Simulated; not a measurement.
**GeMo3 at fixed geometry**

Aim: for GeMo3, a borrowed structure type, volume estimated, find its forces and stress, its levels, and how its atoms share the electrons. The atoms and the cell stay fixed.

Computed, not measured: unnamed code, DFT, PBE, no spin polarisation, plane waves, PAW.

## 1. The system as given

The structure is cubic, space group Pm-3n (No. 223). The conventional cell has a = 5.005 Å, b = 5.005 Å, c = 5.005 Å, α = 90.00°, β = 90.00°, γ = 90.00°. Around Ge (site symmetry m-3) lie 12 Mo at 2.80 Å. Mo (site symmetry -4m2) has 2 Mo at 2.50 Å and 4 Ge at 2.80 Å as nearest neighbours.

In its conventional cell, by symmetry (the run takes the cell typed in the input):

```cif
data_structure
_symmetry_space_group_name_H-M 'Pm-3n'
_symmetry_Int_Tables_number 223
_cell_length_a 5.0049
_cell_length_b 5.0049
_cell_length_c 5.0049
_cell_angle_alpha 90.000
_cell_angle_beta 90.000
_cell_angle_gamma 90.000
_cell_volume 125.37
loop_
_atom_site_label
_atom_site_type_symbol
_atom_site_symmetry_multiplicity
_atom_site_Wyckoff_symbol
_atom_site_fract_x
_atom_site_fract_y
_atom_site_fract_z
_atom_site_occupancy
Ge1 Ge 2 a 0.00000 0.00000 0.00000 1
Mo1 Mo 6 c 0.25000 0.00000 0.50000 1
```

It is a restart: the density comes from an earlier run on this cell.

## 2. Self-consistent run

The input, input.yaml:

```yaml
crystal:
  lattice:
    - [5.004935, 0.0, 0.0]
    - [0.0, 5.004935, 0.0]
    - [0.0, 0.0, 5.004935]
  atoms:
    - { symbol: Ge, position: [0.0, 0.0, 0.0] }
    - { symbol: Ge, position: [0.5, 0.5, 0.5] }
    - { symbol: Mo, position: [0.25, 0.0, 0.5] }
    - { symbol: Mo, position: [0.5, 0.75, 0.0] }
    - { symbol: Mo, position: [0.75, 0.0, 0.5] }
    - { symbol: Mo, position: [0.5, 0.25, 0.0] }
    - { symbol: Mo, position: [0.0, 0.5, 0.75] }
    - { symbol: Mo, position: [0.0, 0.5, 0.25] }
  symmetry: { tolerance: 0.0003 }
kpoints:
  mp_grid: { grid: [5, 5, 5], shift: [0, 0, 0] }
  band_path:
    path:
      - [0.0, 0.0, 0.0]
      - [0.0, 0.5, 0.0]
      - [0.5, 0.5, 0.0]
      - [0.0, 0.0, 0.0]
      - [0.5, 0.5, 0.5]
      - [0.0, 0.5, 0.0]
      - [0.5, 0.5, 0.5]
      - [0.5, 0.5, 0.0]
    npoints: 8
magnetization:
  spin_polarized: false
scf:
  occupations: { method: tetrahedron }
  lower_state_search: "off"
  max_iter: 200
hamiltonian:
  pseudopotentials: { kind: paw }
  xc: pbe
basis:
  ecutwfc: 420
  fft_grid_basis: typed
output:
  forces: true
  stress: true
  eigenvalues: true
  bader: true
  populations: true
  elf: true
  write_potential: true
  volumetric_format: npy
  dos:
    e_range: [-12, 8]
    de: 0.05
    projected: { site_lists: { Ge: [Ge], Mo: [Mo] } }
checkpoint:
  read: saved_state
```

**Question.** What will these runs give? Wanted: largest force; pressure; character; Bader charges.

As calculated:

```
                                                 quantity                 value
                                            largest force            0.000 eV/Å
                                                 pressure              -6.7 GPa
           formation energy (elements from separate runs)         -0.15 eV/atom
                                                character                 metal
density of states, mean within 0.25 eV of the Fermi level   4.3 per eV per cell
                                            Bader charges  Ge -0.52, Mo +0.17 e
```

What this shows: The cell is metallic; within 0.25 eV of the Fermi level the density of states averages 4.3 per eV per cell, mostly Mo d (89 %). Against the elements' reference phases (Ge diamond, Mo bcc; separate runs with the same functional) the formation energy is -0.15 eV per atom, so it is bound against them, though other compounds may compete. By Bader's partition Mo gives up most (+0.17 e) and Ge takes most (-0.52 e), against the order of Pauling's electronegativities. The pressure of -6.7 GPa says the cell is too large.

Caveats: empty levels are not fully converged; forces and stress under tetrahedra may miss the slope of the energy.

The run behind this (8 atoms in its input) took 64 s (wall time) on one thread (processor not recorded). The program was a development build.
